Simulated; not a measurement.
**ReSb₃: from a trial structure to a relaxed crystal**

The calculation used an electronic-structure code, DFT PBE, scalar-relativistic, plane waves, PAW. Cutoff 420 eV, Γ-centred k mesh, Gaussian smearing, no spin polarisation in the final step.

The start puts ReSb₃ on the Na3As structure type (P6_3/mmc, No. 194), with Re in place of As, Sb in place of Na, at a guessed volume.

```yaml
crystal:
  lattice:
    - [5.31139, 0.00000, 0.00000]
    - [-2.65569, 4.59980, 0.00000]
    - [0.00000, 0.00000, 9.27913]
  atoms:
    - { symbol: Re, position: [0.33333, 0.66667, 0.25000] }
    - { symbol: Re, position: [0.66667, 0.33333, 0.75000] }
    - { symbol: Sb, position: [0.00000, 0.00000, 0.25000] }
    - { symbol: Sb, position: [0.00000, 0.00000, 0.75000] }
    - { symbol: Sb, position: [0.33333, 0.66667, 0.58330] }
    - { symbol: Sb, position: [0.66667, 0.33333, 0.08330] }
    - { symbol: Sb, position: [0.33333, 0.66667, 0.91670] }
    - { symbol: Sb, position: [0.66667, 0.33333, 0.41670] }
```

Cell and atoms relax at zero pressure; the relaxation can't lower the symmetry of the start. After a coarse first stage the cell is made exact in the group found at 0.06 Å.

Formation energies are uncorrected and refer to the elements' standard structures at the same level.

What does it relax into?

It keeps P6_3/mmc (No. 194). The result has the Na3As structure. Conventional cell: a = 4.953 Å, c = 8.710 Å. Re has 5 Sb at 2.86 Å and 6 Sb at 3.23 Å; Sb on Wyckoff site b (2 atoms of the primitive cell) has 3 Re at 2.86 Å and 6 Sb at 3.23 Å; Sb on Wyckoff site f (4 atoms of the primitive cell) is coordinated by 1 Re at 2.86 Å, 7 Sb at 3.00–3.23 Å and 3 Re at 3.23 Å.

```xyz
8
Lattice="4.9525 0.0000 0.0000 -2.4763 4.2890 0.0000 0.0000 0.0000 8.7104" Properties=species:S:1:pos:R:3 pbc="T T T"
Re    0.0000    2.8593    2.1776
Re    2.4763    1.4297    6.5328
Sb    0.0000    0.0000    2.1776
Sb    0.0000    0.0000    6.5328
Sb    0.0000    2.8593    5.0352
Sb    2.4763    1.4297    0.6799
Sb    0.0000    2.8593    8.0305
Sb    2.4763    1.4297    3.6753
```

What are its volume, energy, density and gap?

The volume per atom is 23.13 Å³ and the density is 9.90 g/cm³. The energy over the elements is 0.55 eV/atom. The gap on the 12×12×6 mesh is 0 eV (a metal).

The final run used a 12×12×6 mesh on its 8-atom cell and 0.10 eV smearing. For metals, differences of a few meV/atom aren't resolved. Spin–orbit coupling is left out. Symmetry constrained the relaxation, so the result can be a saddle point. The steps took roughly 4 core-minutes in all.